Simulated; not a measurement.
Relaxed sheet of LaOF:

```
CELL_PARAMETERS angstrom
3.79099 0.00000 0.00000
0.00000 3.79099 0.00000
0.00000 0.00000 34.00000
ATOMIC_POSITIONS crystal
La 0.00000 0.50000 0.53944
La 0.50000 0.00000 0.46056
O 0.00000 0.00000 0.50000
O 0.50000 0.50000 0.50000
F 0.50000 0.00000 0.56845
F 0.00000 0.50000 0.43155
```

The calculation used an electronic-structure code, DFT PBE+D3(BJ), scalar-relativistic, plane waves, PAW. Settings: cutoff 420 eV, Γ-centred mesh 6×6×1 on the computed 6-atom cell, Gaussian smearing of 0.02 eV; no spin polarisation. No periodic images along c.

Atoms relax at each strain; gaps are the least on the k mesh and, where one was run, the band path; stress is positive in compression. Unstrained, the thickness is 4.655 Å; its gap was read on the k mesh alone and doesn't compare with the rows, so it is left out.

Question: How does it respond to biaxial strain?

Answer: 
```csv
strain (%),ΔE (meV/cell),σxx (N/m),σyy (N/m),gap,thickness (Å)
-4,202.2,6.26,6.26,3.60 eV,4.801
-2,47.1,2.79,2.79,3.89 eV,4.728
+2,42.7,-2.25,-2.25,4.32 eV,4.580
+4,159.1,-3.96,-3.96,4.43 eV,4.497
+7,438.1,-5.66,-5.66,4.52 eV,4.350
```

Spin-orbit coupling is left out, which matters for the bands of heavy elements. Empty f levels come out too low without a Hubbard U and can form the conduction band's edge or flat bands above it. The sheet is a generated trial structure of the MOX type, which may not exist.

The stresses at ±2 % give slopes of 126 (xx) and 126 N/m (yy), which are C11 + C12 and C22 + C12 of the sheet. The energy agrees: (ΔE₊ + ΔE₋)/(ε²·A) with A = 14.37 Å² is 250 N/m, against their sum of 252 N/m. Compression by 2 % costs more than stretching (47 against 43 meV), the usual anharmonicity of bonds.

Wall-clock times with 6 atoms in the input, where recorded: PBE+D3(BJ) cell relaxation, 20 s; PBE+D3(BJ) relaxation (5 runs), 40 to 65 s each. They ran on 2 threads of Arm Neoverse V2. Launch command: `dft run input.yaml --threads 2 --pin off --max-ram 5632MiB --backend cpu --events-out ev --progress --plain --runs-dir out`. This isn't a like-for-like benchmark. The hosts were shared, and the program was a development build.
